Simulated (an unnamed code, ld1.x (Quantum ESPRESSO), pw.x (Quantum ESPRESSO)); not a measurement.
**From atom to crystal: TM potential for hafnium (Hf)**

```
Element                 : Hf
Generator               : ld1.x (Quantum ESPRESSO) 7.5
Type                    : norm-conserving Troullier–Martins (Kleinman–Bylander form)
Functional              : LDA (PW92)
Relativity              : scalar-relativistic
Frozen core             : [Xe] 4f14
Valence charge          : 4
Reference configuration : 5d2 6s2 6p0
Partial waves           : 6p (bound, empty): rc 4.20 bohr; 5d (bound): rc 1.80 bohr; 5f channel at 0.21 Ry: rc 4.05 bohr; 6s (bound): rc 2.20 bohr
Local potential         : the s channel
Core correction         : a·sin(br)/r model core inside 1.05 bohr
```

Crystal test: diamond Hf in pw.x 7.5, no spin, 8³ k-points, Fermi–Dirac smearing 0.01 Ry, cutoffs 50/200 Ry. The reference is all-electron LAPW (unnamed code) with the same functional, mesh and smearing; V0 and B0 come from Birch–Murnaghan fits to the pressures at five volumes. Errors are pseudo minus all-electron; Δ is the rms difference of the E(V) curves that follow from these fits, minima aligned, over ±6 % about the mean V0. Mesh and smearing are coarse, so the numbers serve the comparison and aren't converged zero-temperature values; the lattice is a test structure that the element need not adopt.

```csv
V (Å³/atom),P all-electron (GPa),P pseudo (GPa)
28.827,1.72,0.74
29.585,0.80,0.03
30.344,-0.01,-0.64
31.103,-0.75,-1.27
31.861,-1.42,-1.86
```

All-electron: a0 = 6.237 Å (V0 = 30.33 Å³/atom), B0 = 31.2 GPa.

Pseudopotential: mean pressure error (GPa): -0.67; a0 (Å): 6.188; a0 error (%): -0.79; B0 error (%): -14.0; Δ (meV/atom): 4.8. The largest radius (4.20 bohr) exceeds half the bond length (2.55 bohr), so the spheres overlap, which is one possible source of error among others. This is a poor potential for the solid. The logarithmic derivative shows an extra or strongly shifted pseudo pole above the reference energy (s near 1.56 Ry).

At the middle volume, how do free energy and pressure move when the wave cutoff is lowered (ecutrho kept at four times it)?

```json
{"cutoff (Ry)": "22", "shift of F (meV/atom)": "+156.6", "shift of P (GPa)": "-3.46"}
{"cutoff (Ry)": "30", "shift of F (meV/atom)": "+13.0", "shift of P (GPa)": "-0.28"}
{"cutoff (Ry)": "40", "shift of F (meV/atom)": "+5.4", "shift of P (GPa)": "+0.14"}
```

The run at the middle volume (29 k-points, 8 iterations) took about 11 s on one core of a shared host (Neoverse-V2, 96 threads, 742 GiB, load 51).
